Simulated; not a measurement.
Ti3O: ⁴⁷Ti nuclear quadrupole resonance

Cell: a Materials Project structure (computed, not necessarily an observed phase), its atoms then relaxed with PBE in this cell.

```cif
data_Ti3O
_symmetry_space_group_name_H-M 'P312'
_symmetry_Int_Tables_number 149
_cell_length_a 5.1353
_cell_length_b 5.1353
_cell_length_c 14.2353
_cell_angle_alpha 90.000
_cell_angle_beta 90.000
_cell_angle_gamma 120.000
loop_
_atom_site_label
_atom_site_type_symbol
_atom_site_symmetry_multiplicity
_atom_site_Wyckoff_symbol
_atom_site_fract_x
_atom_site_fract_y
_atom_site_fract_z
Ti1 Ti 6 l 0.6620 0.6616 0.2552
Ti2 Ti 6 l 0.6622 0.6622 0.9211
Ti3 Ti 6 l 0.6671 0.9951 0.4119
O19 O 2 h 0.3333 0.6667 0.1668
O20 O 2 i 0.6667 0.3333 0.8330
O23 O 1 b 0.0000 0.0000 0.5000
O24 O 1 d 0.3333 0.6667 0.5000
```

One atom of each set is listed.

Level of theory: DFT, r2SCAN, plane waves and PAW (field gradients read without the response of the frozen cores, which leaves them typically 4 to 6 % off), scalar-relativistic, 500 eV cutoff, Γ-centred 8×8×3 k-points, Fermi–Dirac smearing 0.05 eV.

⁴⁷Ti: I = 5/2, Q = 302.0 mb (year-2017 value). Static lattice, zero field.

Q: Predict the zero-field ⁴⁷Ti lines of each site.

A: For I = 5/2 and η = 0 the lines are 3|C_Q|/20 and twice that; η pulls their ratio below 2. At large η the states mix, and weaker lines appear at sums of the main ones; lines under 5 % of the strongest are left out.

| site | atoms | V_zz (10²¹ V/m²) | C_Q (MHz) | η | line frequencies (MHz) |
| --- | --- | --- | --- | --- | --- |
| Ti1 | 6 | 1.44 | 10.5 | 0.79 | 2.41, 2.88, 5.29 |
| Ti2 | 6 | 0.93 | 6.79 | 0.24 | 1.08, 2.01 |
| Ti3 | 6 | 1.45 | 10.6 | 0.71 | 2.29, 2.93, 5.22 |

Q: And for 49Ti (I = 7/2, Q = 247.0 mb) on Ti3?

A: C_Q scales with Q to 8.64 MHz, with lines at 1.12, 1.29, 1.75, 2.42 MHz.

The run finds no gap above 0.1 eV (a metal, or nearly one), so the gradients can move by 10 % or more with the k-mesh. Semilocal functionals can leave a metal where correlation in the d or f shell opens a gap in the real compound, and that would change the values at and beside Ti.

Timing: the run behind this (24 atoms in its input) took 3.2 min on one thread of AMD EPYC 9R14 (Zen 4), with a peak memory of 1.9 GiB. Command: `dft run input.yaml --threads 1 --pin off --max-ram 3072MiB --backend cpu --events-out ev --progress --plain --runs-dir out`. The host was shared, and the program was a development build.
